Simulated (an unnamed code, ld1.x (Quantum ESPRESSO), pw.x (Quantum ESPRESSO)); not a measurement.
# From atom to crystal: TM potential for W (Z = 74)

W (Z = 74), norm-conserving Troullier–Martins (Kleinman–Bylander form), made with ld1.x (Quantum ESPRESSO) 7.5 (PBE, scalar-relativistic). Core [Xe] 4f14, reference 5d4 6s2 6p0. Waves: 6p (bound, empty): rc 3.10 bohr; 5d (bound): rc 1.65 bohr; 6s (bound): rc 2.90 bohr. Local part: the s channel. Core correction: Bessel-smoothed model core inside 1.00 bohr.

Atomic tests: cutoffs needed: 30 Ry and 45 Ry (the cutoffs (Ry, on a coarse ladder) from which the occupation-weighted sum of valence levels, in a spherical-Bessel basis at the reference potential, stays within 10 and 1 mRy of its value at 400 Ry); ghost test: no extra level below or beside the all-electron valence levels (p, d, s, f tested) (spherical-Bessel basis up to 400 Ry, 20 bohr box); largest excitation error: -208 meV (all-electron minus pseudo) for 5d3 6s0 6p0, out of 7 test configurations.

Crystal test: bcc W in pw.x 7.5, no spin, 14³ k-points, Fermi–Dirac smearing 0.01 Ry, cutoffs 55/220 Ry. The lattice is a test structure that the element need not adopt, and mesh and smearing are coarse.

pw.x input:

```
&control
  calculation='scf', prefix='x', pseudo_dir='./', outdir='./tmp', tstress=.true., disk_io='none'
/
&system
  ibrav=0, nat=1, ntyp=1, ecutwfc=55, ecutrho=220, nbnd=10,
  occupations='smearing', smearing='fd', degauss=0.01
/
&electrons
  conv_thr=1e-09, mixing_beta=0.4, electron_maxstep=70
/
ATOMIC_SPECIES
W 1.0 W.UPF
CELL_PARAMETERS angstrom
  -1.59168867 1.59168867 1.59168867
  1.59168867 -1.59168867 1.59168867
  1.59168867 1.59168867 -1.59168867
ATOMIC_POSITIONS crystal
W 0.0000 0.0000 0.0000
K_POINTS automatic
14 14 14 0 0 0
```

```bash
pw.x < W.scf.in > W.scf.out
```

How does the run end?

It converges; the pressure is 5.14 GPa against 0.30 GPa from all-electron LAPW. The largest radius (3.10 bohr) exceeds half the bond length (2.60 bohr), so the spheres overlap, which is one possible source of error among others. This is a poor potential for the solid. The log shows:

```
     charge density cutoff     =     220.0000  Ry
     scf convergence threshold =      1.0E-09
     Exchange-correlation= PBE
     number of k points=   104  Fermi-Dirac smearing, width (Ry)=  0.0100
     iteration #  1     ecut=    55.00 Ry     beta= 0.40
     total energy              =     -69.92678652 Ry
     estimated scf accuracy    <       0.03821398 Ry
     iteration #  2     ecut=    55.00 Ry     beta= 0.40
     total energy              =     -69.92495965 Ry
     estimated scf accuracy    <       0.00731106 Ry
     iteration #  3     ecut=    55.00 Ry     beta= 0.40
     total energy              =     -69.92603452 Ry
     estimated scf accuracy    <       0.00016798 Ry
     iteration #  4     ecut=    55.00 Ry     beta= 0.40
     total energy              =     -69.92603737 Ry
     estimated scf accuracy    <       0.00004473 Ry
     iteration #  5     ecut=    55.00 Ry     beta= 0.40
     total energy              =     -69.92604489 Ry
     estimated scf accuracy    <          3.1E-09 Ry
     iteration #  6     ecut=    55.00 Ry     beta= 0.40
     total energy              =     -69.92604498 Ry
     estimated scf accuracy    <          2.1E-09 Ry
     iteration #  7     ecut=    55.00 Ry     beta= 0.40
     total energy              =     -69.92604497 Ry
     estimated scf accuracy    <       0.00000002 Ry
     iteration #  8     ecut=    55.00 Ry     beta= 0.40
     the Fermi energy is    15.4002 ev
!    total energy              =     -69.92604498 Ry
     estimated scf accuracy    <          5.3E-12 Ry
     smearing contrib. (-TS)   =      -0.00230304 Ry
     The total energy is F=E-TS. E is the sum of the following terms:
     one-electron contribution =      11.79038472 Ry
     hartree contribution      =       0.15666460 Ry
     xc contribution           =     -60.09241838 Ry
     ewald contribution        =     -21.77837288 Ry
     convergence has been achieved in   8 iterations
          total   stress  (Ry/bohr**3)                   (kbar)     P=       51.41
     Message from routine punch:
     Nothing written, as per user request (disk_io='none')
```

One of the runs behind this needed 1.4 s of wall time on one thread of Arm Neoverse V2. The machine was shared with other jobs.
